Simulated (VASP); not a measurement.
Crystal: Ga2SnSe.

```
Ga Sn Se
1.0
     3.46933   -1.93600    0.00000
     3.46933    1.93600    0.00000
    -0.03031    0.00000    7.49291
Ga Sn Se
2 1 1
Direct
  0.33565 0.33565 0.22783
  0.66745 0.66745 0.74556
  0.99763 0.99763 0.96480
  0.66762 0.66762 0.41268
```

The cell was built by a generator and needn't be a form met in nature.

```yaml
Program: VASP 6.6.1
Task: relaxation of cell and atoms
Functional: PBE
Potentials_or_basis: VASP PAW PBE potentials, release 64 (Ga_d, Sn_d, Se)
Cutoff: 520 eV
k_mesh: 10 × 10 × 6
Occupations: gaussian, width 0.1 eV
Spin: no spin polarisation
```

At the start: pressure 0.4 GPa; volume 25.16 Å³/atom.

How do energy, volume and symmetry change on relaxing?

Over 26 steps the energy falls by 3.5 meV/atom and the volume is 25.54 Å³/atom (+1.5 %); space group Cm (No. 8, to 0.05 Å).

Step by step:
| step | energy change (eV) | largest force (eV/Å) | pressure (GPa) | volume (Å³) |
| --- | --- | --- | --- | --- |
| 1 | 0.0000 | 0.1127 | 0.40 | 100.65 |
| 2 | -0.0072 | 0.1149 | 0.10 | 101.57 |
| 3 | -0.0089 | 0.1208 | -0.20 | 102.52 |
| 4 | -0.0090 | 0.1200 | -0.17 | 102.35 |
| 5 | -0.0109 | 0.0948 | -0.01 | 102.10 |
| 6 | -0.0117 | 0.0906 | 0.13 | 101.87 |
| 7 | -0.0118 | 0.0893 | 0.19 | 101.77 |
| 8 | -0.0129 | 0.0306 | 0.01 | 102.19 |
| 9 | -0.0129 | 0.0295 | -0.03 | 102.24 |
| 10 | -0.0132 | 0.0288 | -0.01 | 102.20 |
| 11 | -0.0133 | 0.0308 | 0.00 | 102.18 |
| 12 | -0.0134 | 0.0329 | 0.02 | 102.14 |
| 13 | -0.0134 | 0.0349 | 0.03 | 102.13 |
| 14 | -0.0137 | 0.0212 | 0.00 | 102.21 |
| 15 | -0.0137 | 0.0221 | -0.06 | 102.26 |
| 16 | -0.0137 | 0.0314 | -0.07 | 102.35 |
| 17 | -0.0138 | 0.0219 | -0.06 | 102.29 |
| 18 | -0.0139 | 0.0123 | 0.05 | 102.08 |
| 19 | -0.0139 | 0.0143 | 0.02 | 102.10 |
| 20 | -0.0139 | 0.0123 | 0.06 | 102.09 |
| 21 | -0.0140 | 0.0149 | 0.02 | 102.20 |
| 22 | -0.0140 | 0.0138 | 0.01 | 102.19 |
| 23 | -0.0140 | 0.0147 | -0.02 | 102.20 |
| 24 | -0.0140 | 0.0101 | 0.03 | 102.16 |
| 25 | -0.0140 | 0.0078 | 0.05 | 102.13 |
| 26 | -0.0141 | 0.0073 | -0.02 | 102.18 |

Final structure:
```xyz
4
Lattice="3.5547 -1.9505 0.0030 3.5547 1.9505 0.0030 -0.0262 0.0000 7.3684" Properties=species:S:1:pos:R:3 pbc="T T T"
Ga    2.3693    0.0000    1.6889
Ga    4.7693    0.0000    5.5159
Sn    7.0546    0.0000    7.0782
Se    4.7158    0.0000    3.0550
```

Timing: the PBE cell relaxation behind this (4 atoms in its input) needed 17 min of wall time on 4 MPI ranks of Intel Xeon Platinum 8488C (Sapphire Rapids). The command was `mpirun -np 4 vasp_std > vasp.out`. The host was shared with other jobs.
